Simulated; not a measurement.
Consider a crystal of ZrP in space group P4_2/mmc (No. 131), with Zr on 2c; P on 2f. A trial structure of ZrP was built thus: ordered vacancies on the anion sites of fluorite (occupants of the shared sites, in ratio, P: 2, vacant: 2).

These are results of an electronic-structure code, DFT PBE, scalar-relativistic, plane waves, PAW, not measurements. Cutoff 420 eV, Γ-centred mesh, Gaussian smearing, no spin polarisation.

The zero of energy is the elements' standard structures at the same level; no fitted shifts are applied. The references include black phosphorus.

**Question.** Give the relaxed lattice parameters and positions.

**Answer.**

Space group P4_2/mmc (No. 131). a = 3.708 Å, b = 3.708 Å, c = 7.156 Å, α = 90.00°, β = 90.00°, γ = 90.00°
| atom | site | symmetry | x | y | z |
| --- | --- | --- | --- | --- | --- |
| Zr | 2c | mmm. | 0.0000 | 0.5000 | 0.0000 |
| P | 2f | -4m2 | 0.5000 | 0.5000 | 0.2500 |

Around Zr lie 4 P at 2.58 Å; P has 4 Zr at 2.58 Å. Another local minimum with the same sites may exist.

**Question.** Where does its energy lie, and is it a metal?

**Answer.** The energy over the elements is −0.33 eV/atom and the gap on the 12×12×8 mesh of the 4-atom cell is 0 eV (a metal). It lies below the elements, which doesn't yet make it stable against other compounds or structures.

The last run used Gaussian smearing of 0.10 eV. The reference form of P is held partly by dispersion forces, which this level lacks. Symmetry constrained the relaxation, so the result can be a saddle point.

Wall-clock times with 4 atoms in the input, where recorded: PBE single point (2 runs), 3.1 to 16 s each; PBE cell relaxation (3 runs), 17 to 78 s each. They ran on one thread of Arm Neoverse V2. Launch command: `dft run input.yaml --threads 1 --pin off --max-ram 2048MiB --backend cpu --events-out ev --progress --plain --runs-dir out`. Each time covers all that its run computed. The hosts were shared with other jobs. The program was a development build.
